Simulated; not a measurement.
System: CoF₂, 6 atoms in the cell.

```xyz
6
Lattice="4.6950 0.0000 0.0000 0.0000 4.6950 0.0000 0.0000 0.0000 3.1800" Properties=species:S:1:pos:R:3 pbc="T T T"
Co    0.0000    0.0000    0.0000
Co    2.3475    2.3475    1.5900
F     1.4226    1.4226    0.0000
F     3.2724    3.2724    0.0000
F     3.7701    0.9249    1.5900
F     0.9249    3.7701    1.5900
```

Level of theory: development build, PBE+U, plane waves, PAW datasets (generated soft set 1).

Cutoff 420 eV; k-mesh 4×4×6 Γ-centred; fixed occupations; starting moments Co1 3, Co2 -3 μB; U(eff) = 3.5 eV on Co d (Dudarev, default projectors).

As given, the pressure is 5.50 GPa.

```
atom  Fx (eV/Å)  Fy (eV/Å)  Fz (eV/Å)  moment (μB)
 Co1      0.000      0.000      0.000         2.59
 Co2      0.000      0.000      0.000        -2.59
  F3      0.023      0.023      0.000        -0.02
  F4     -0.023     -0.023      0.000        -0.02
  F5      0.023     -0.023      0.000         0.02
  F6     -0.023      0.023      0.000         0.02
```
Site moments are counted near each atom and needn't add up to the net moment.

**Question.** The cell is scaled to 98 % of its volume at fixed fractional coordinates. What happens?

**Answer.** The pressure goes up by 2.66 GPa to 8.16 GPa, a clamped-ion bulk modulus of about 131 GPa at this volume, and the free energy changes by +10.0 meV/atom.

```csv
atom,Fx (eV/Å),Fy (eV/Å),Fz (eV/Å),moment (μB)
Co1,0.000,0.000,0.000,2.58
Co2,0.000,0.000,0.000,-2.58
F3,0.007,0.007,0.000,-0.02
F4,-0.007,-0.007,0.000,-0.02
F5,0.007,-0.007,0.000,0.02
F6,-0.007,0.007,0.000,0.02
```
Site moments are counted near each atom and needn't add up to the net moment.

The stress includes the program's correction for the finite plane-wave basis.

With open shells the self-consistent state may not be the lowest one.
